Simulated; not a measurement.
# In₂PN (ordering on zincblende): the band gap by level of theory

All numbers come from a plane-wave code. Note: simulated data, non-magnetic, for a generated structure that need not be the stable one.

The cell is In₂PN as one 4-atom ordering (R3m) on the zincblende lattice; cell and atoms were relaxed with r2SCAN. The symmetry is R3m (No. 160, trigonal); conventional cell a = 3.838 Å, c = 19.172 Å, 20.39 Å³ an atom. N has 4 In at 2.17–2.29 Å; P has 4 In at 2.46–2.55 Å; In has 3 N at 2.29 Å and 1 P at 2.55 Å; In has 1 N at 2.17 Å and 3 P at 2.46 Å.

Relaxed lattice by functional, symmetry kept:
```json
{"functional": "PBE", "k mesh": "8×8×8", "a (Å)": "3.874", "c (Å)": "19.381", "volume (Å³/atom)": "20.99"}
{"functional": "r2SCAN", "k mesh": "8×8×8", "a (Å)": "3.838", "c (Å)": "19.172", "volume (Å³/atom)": "20.39"}
```

Gaps on the r2SCAN cell, each the least over its mesh and the special points:
```json
{"level": "PBE", "k mesh": "8×8×8", "gap (eV)": "none (overlap 0.24)", "kind": "–", "edges": "–", "least direct gap (eV)": "–", "rough cost": "14 core-seconds"}
{"level": "PBE+SOC", "k mesh": "8×8×8", "gap (eV)": "none (overlap 0.20)", "kind": "–", "edges": "–", "least direct gap (eV)": "–", "rough cost": "60 core-seconds"}
{"level": "r2SCAN", "k mesh": "8×8×8", "gap (eV)": "none (overlap 0.16)", "kind": "–", "edges": "–", "least direct gap (eV)": "–", "rough cost": "24 core-seconds"}
```
All runs use a smearing of 0.02 eV.
Wave cutoffs: 420 eV, 500 eV (r2SCAN).
Points off the special ones are mesh points or PBE's searched band edges, reused at the other levels.
Costs come from shared machines and give only the order; PBE's includes the band path.

r2SCAN gives no gap: the lowest nominally empty band dips 0.16 eV below the top of the last filled one (its bottom at Γ–S₀ (0.20 of the way from Γ), the top at Γ), so the cell is a metal or semimetal at this level. PBE+SOC gives no gap: the lowest nominally empty band dips 0.20 eV below the top of the last filled one (its bottom at Γ–S₀ (0.20 of the way from Γ), the top at Γ), so the cell is a metal or semimetal at this level.

No level opens a gap, but no hybrid is among them, and semilocal functionals can close a real gap.

Only the levels marked +SOC include spin-orbit coupling.
